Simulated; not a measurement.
# What a trial cell of SrLi₂ relaxes into

Method: DFT PBE, scalar-relativistic, plane waves, PAW. Cutoff 420 eV, Γ-centred k mesh, Gaussian smearing, no spin polarisation in the final step.

SrLi₂ was placed on the sites of a reported ThCu2 cell (P6/mmm, No. 191), with Sr in place of Th, Li in place of Cu, at a guessed volume.

```xyz
3
Lattice="4.3208 0.0000 0.0000 -2.1604 3.7419 0.0000 0.0000 0.0000 3.4112" Properties=species:S:1:pos:R:3 pbc="T T T"
Li    0.0000    2.4946    1.7056
Li    2.1604    1.2473    1.7056
Sr    0.0000    0.0000    0.0000
```

Cell and atoms relax at zero pressure; the relaxation can't lower the symmetry of the start. After a coarse first stage the cell is made exact in the group found at 0.06 Å.

Energies over the elements count from the elements' standard structures at the same level, with no empirical corrections.

Problem. Describe the relaxed structure.

Solution. It keeps P6/mmm (No. 191). Conventional cell: a = 5.225 Å, c = 4.244 Å. Around Li lie 3 Li at 3.02 Å; around Sr lie 12 Li at 3.69 Å and 2 Sr at 4.24 Å.

```cif
data_structure
_symmetry_space_group_name_H-M 'P6/mmm'
_symmetry_Int_Tables_number 191
_cell_length_a 5.2252
_cell_length_b 5.2252
_cell_length_c 4.2440
_cell_angle_alpha 90.000
_cell_angle_beta 90.000
_cell_angle_gamma 120.000
_cell_volume 100.35
loop_
_atom_site_label
_atom_site_type_symbol
_atom_site_symmetry_multiplicity
_atom_site_Wyckoff_symbol
_atom_site_fract_x
_atom_site_fract_y
_atom_site_fract_z
_atom_site_occupancy
Li1 Li 2 d 0.33333 0.66667 0.50000 1
Sr1 Sr 1 a 0.00000 0.00000 0.00000 1
```

Problem. What are its volume, energy, density and gap?

Solution. The volume per atom is 33.45 Å³ and the density is 1.68 g/cm³. The energy over the elements is 0.05 eV/atom and the gap on the 12×12×12 mesh is 0 eV (a metal).

The final run used a 12×12×12 mesh on its 3-atom cell and 0.10 eV smearing. The k mesh leaves about 4 meV/atom of noise in metals. Symmetry constrained the relaxation, so the result can be a saddle point. The steps took roughly 40 core-seconds in all.

Cost: 3 runs of about 0.59 core-minutes in all, on Intel Xeon 6975P-C (Granite Rapids) (shared hosts).